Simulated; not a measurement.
## SnO2: pressure against volume per atom

All results are calculated (development build). Equation of state of a cubic crystal from periodic Kohn-Sham density functional theory without spin; pressure corrected for the finite basis.

Cell of the first row (space group Fm-3m, No. 225):
```
CELL_PARAMETERS angstrom
0.00000 2.50100 2.50100
2.50100 0.00000 2.50100
2.50100 2.50100 0.00000
ATOMIC_POSITIONS crystal
Sn 0.00000 0.00000 0.00000
O 0.25000 0.25000 0.25000
O 0.75000 0.75000 0.75000
```

Settings of every row: formula SnO2; structure type fluorite; functional r2SCAN; spin treatment none; k mesh 12x12x12; occupation method fermi-dirac; occupation width 0.1 eV; wave cutoff 700 eV; datasets hard PAW; density cutoff ratio 4; xc grid level 2.

Limits: a cubic model structure, not a phase known at ambient conditions; pseudopotentials made with PBE, not this functional; the SCF threshold is loose for a stress in some rows.

```
row  volume per atom (Å³)  pressure (GPa)  energy above lowest point (meV/atom)
  1                10.429           9.749                                 11.82
  2                10.769               ?                                     ?
  3                11.109          -5.136                                  3.94
  4                11.449         -10.767                                    21
  5                11.789         -15.458                                 48.99
```

Question: what pressure should row 2 give?

Worked fit of pressure. Take u = (V_r/V)^(2/3) − 1 with V_r = 11.279 Å³ an atom, which is twice the finite (Eulerian) strain; such expansions in the strain, on which the Birch-Murnaghan equation of state is built, carry the rest volume and the bulk modulus. The shown rows have u = 0.05362, 0.01018, -0.00992, -0.02905. Least squares give pressure = −8.0871 + 281.303 × u + 956.78 × u² GPa; a straight line predicts inner rows, each left out in turn, worse (root mean square 1 against 0.034 GPa). The rows lie off it by 0.002, -0.012, 0.016, -0.006 (root mean square 0.01 GPa). The pressure vanishes at u = 0.0264, or V = 10.85 Å³ an atom, and there the bulk modulus at fixed shape and fractions is B = −V dP/dV = (2/3)(1 + u) dP/du = 227 GPa. The withheld row has u = 0.03133, so the fit gives −8.0871 + 281.303 × (0.03133) + 956.78 × (0.03133)² = 1.665 GPa.

The calculation gave 1.631 GPa. The fit lies 0.034 GPa (2.1 % of the value, 0.13 % of the column's range) above it; its largest miss of a shown row is 0.016 GPa.

The other values of row 2: energy above lowest point 0 meV/atom.
